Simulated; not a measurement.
Crystal: CuO.

```
Cu O
1.0
     3.42205    0.00000    0.00000
     0.00000    3.42205    0.00000
     0.00000    0.00000    4.26046
Cu O
2 2
Cartesian
  0.0000 1.7110 0.0000
  1.7110 0.0000 2.1302
  0.0000 0.0000 1.0651
  0.0000 0.0000 3.1953
```

Measurements of this composition are mostly on another form, of space group No. 15.

- Program: an electronic-structure code
- Task: relaxation of cell and atoms
- Functional: PBEsol
- Potentials or basis: all-electron LAPW, scalar-relativistic
- Basis error allowed: 0.002 eV/atom
- k mesh: 6 × 6 × 5
- Occupations: fermi-dirac, width 0.05 eV
- Spin: no spin polarisation

At the start: volume 12.47 Å³/atom.

Question: How do energy, volume and symmetry change on relaxing?

Answer: Over 10 steps the energy falls by 413.7 meV/atom and the volume is 10.67 Å³/atom (-14.5 %); space group P4_2/mmc (No. 131, to 0.05 Å).

Step by step:
```
step  energy change (eV)  largest force (eV/Å)  volume (Å³)
   1              0.0000                0.0000        49.89
   2             -0.6761                0.0000        48.41
   3             -1.2159                0.0000        44.72
   4             -1.4943                0.0000        44.18
   5             -1.6321                0.0000        42.87
   6             -1.6396                0.0000        42.71
   7             -1.6396                0.0000        42.73
   8             -1.6545                0.0000        42.73
   9             -1.6549                0.0000        42.66
  10             -1.6548                0.0000        42.66
```

Final structure:
```yaml
crystal:
  lattice:
    - [2.89481, 0.00000, 0.00000]
    - [0.00000, 2.89481, 0.00000]
    - [0.00000, 0.00000, 5.09109]
  atoms:
    - { symbol: Cu, position: [0.00000, 0.50000, 0.00000] }
    - { symbol: Cu, position: [0.50000, 0.00000, 0.50000] }
    - { symbol: O, position: [0.00000, 0.00000, 0.25000] }
    - { symbol: O, position: [0.00000, 0.00000, 0.75000] }
```

Caveat: the k mesh is thin for a metal, which can move the energy by tens of meV per atom; the run has no spin polarisation.

Time and hardware: the PBEsol cell relaxation behind this (4 atoms in its input) took 67 s on 2 threads of Arm Neoverse V1, with a peak memory of 0.42 GiB. Launch command: `dft run input.yaml --threads 2 --pin off --max-ram 6144MiB --backend cpu --events-out ev --progress --plain --runs-dir out`. The host was shared, and the program was a development build.
